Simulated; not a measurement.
**Computed properties of TiGe2As4 (MoSi2N4-type monolayer)**

All numbers come from an electronic-structure code. Note: simulated data, non-magnetic, for a generated structure that need not be the stable one.

TiGe2As4 as a MoSi2N4-type monolayer, relaxed with r2SCAN. The sheet's in-plane cell has a = 3.766 Å, b = 3.766 Å (γ = 120.0°), and its outermost atoms lie 9.81 Å apart along the normal. Ti is surrounded by 6 As at 2.59 Å; As is surrounded by 1 Ge at 2.39 Å and 3 Ti at 2.59 Å; Ge is surrounded by 4 As at 2.39–2.44 Å; As is surrounded by 3 Ge at 2.44 Å.

Relaxed lattice by functional, symmetry kept:
```
functional   k mesh  a (Å)  thickness (Å)
       PBE  12×12×1  3.791           9.95
    r2SCAN  12×12×1  3.766           9.81
```

On this one geometry the levels give:
```tsv
level	k mesh	gap (eV)	kind	edges	least direct gap (eV)	rough cost
PBE	12×12×1	none (overlap 0.75)	–	–	–	50 core-seconds
PBE+SOC	12×12×1	none (overlap 0.75)	–	–	–	5 core-minutes
r2SCAN	12×12×1	none (overlap 0.71)	–	–	–	80 core-seconds
```
All runs use a smearing of 0.02 eV.
Wave cutoffs: 420 eV, 500 eV (r2SCAN).
Costs come from shared machines and give only the order; PBE's includes the band path. The runs had 4 threads of Intel(R) Xeon(R) Platinum 8259CL CPU @ 2.50GHz (Skylake/Cascade Lake), with other jobs on the host.

r2SCAN gives no gap: the lowest nominally empty band dips 0.71 eV below the top of the last filled one (its bottom at M, the top at Γ), so the cell is a metal or semimetal at this level. With PBE+SOC the bands overlap by 0.75 eV (counted from 1, band 100 peaks at Γ and band 101 bottoms out at M): no gap.

No level opens a gap, but no hybrid is among them, and semilocal functionals can close a real gap.

Only the levels marked +SOC include spin-orbit coupling.

For some runs the program warns that the potential is rough where the density is thin, which bears on empty states near the vacuum.
